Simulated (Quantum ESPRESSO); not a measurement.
HgSe:

```xyz
2
Lattice="-1.9337 2.7779 3.2303 1.9337 -2.7779 3.2303 1.9337 2.7779 -3.2303" Properties=species:S:1:pos:R:3 pbc="T T T"
Hg    1.9178   -0.0316   -0.0044
Se   -0.0370   -0.0502    0.0489
```

The cell was built by a generator and needn't be a form met in nature.

The cell isn't the ideal one: atoms moved at random, drawn with an rms of 0.05 Å.

| Property | Result |
| --- | --- |
| Program | Quantum ESPRESSO 7.5 |
| Task | Berry-phase polarisation |
| Functional | LDA |
| Potentials or basis | JTH 2.0 LDA |
| Cutoff | 707 eV |
| Density cutoff | 4245 eV |
| k mesh | 6 × 6 × 6 |
| Occupations | fermi-dirac, width 0.05 eV |
| Spin | no spin polarisation |
| Form of the LDA correlation | PW92 |
| Mixing beta | 0.5 |
| Most SCF iterations | 120 |
| SCF threshold | 4e-10 Ry |
| k points per string | 12 × 12 × 12 |

The first run showed a gap, so the response started from a second, tighter run with fixed occupations.

**Question.** What formal polarisation does the Berry-phase calculation give along the three lattice vectors?

**Answer.** -0.004, -1.065, -1.056 C/m², each defined up to a quantum of 2.160, 2.160, 2.160 C/m², that is -0.002, -0.493, -0.489 of the quanta. A formal value alone isn't measurable: only its change along an insulating path is.

Berry phases in units of 2π:
```csv
direction,ionic,electronic,their sum is defined modulo
a1,-0.085,0.081,2
a2,-0.070,-0.917,2
a3,-0.229,-0.749,2
```

Caveat: spin-orbit coupling is left out, which moves the levels of the heavy elements.

Time and hardware: the Quantum ESPRESSO run behind this (2 atoms in its input) needed 14 min of wall time on one thread of Intel Xeon Platinum 8259CL (Skylake/Cascade Lake). The host was shared with other jobs, which can slow a run.
